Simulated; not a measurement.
# A sheet of AlBiCl2 under strain

A free-standing layer, 4 atoms in a cell of 4.647 × 4.647 Å at 120° (chair type), 5.31 Å between its outer nuclei, built from a prototype, its stability not tested in these runs. The program: PBE+D3(BJ), PAW, 420 eV, 9×9×1 mesh. It is strained by x per cent equally along both axes, atoms relaxed; y is the tensile stress along x per length. The small cell can't ripple, as a free sheet would under compression.

```
x (%) y (N/m)
 -4.0    -1.63
 -2.0    -0.76
  0.0    -0.01
  2.0     0.62
  4.0        ?
  7.0     1.63
```

Fit y = c1 x + c2 x² to the other rows, give the stiffness, and predict the missing row.

Least squares on the rows shown. y = 0.3443 x − 0.01593 x². The stiffness C11 + C12 is 100 c1 = 34 N/m, and the parabola would peak at x = 11 %, far outside the rows, so that is no strength. At x = 4.0 the fit asked for gives 1.12 N/m. The run gave 1.13 N/m, so the fit is 0.01 N/m too low, within twice the rms miss on the fitted rows (0.006 N/m).

Spin–orbit coupling is left out, which can shift energies with elements as heavy as these.

Wall times with 4 atoms in the input, where recorded: PBE+D3(BJ) cell relaxation, 50 s; PBE+D3(BJ) relaxation (5 runs), 59 to 85 s each. They ran on one thread (processor not recorded). The times give a sense of scale, and aren't a controlled comparison. The program was a development build.
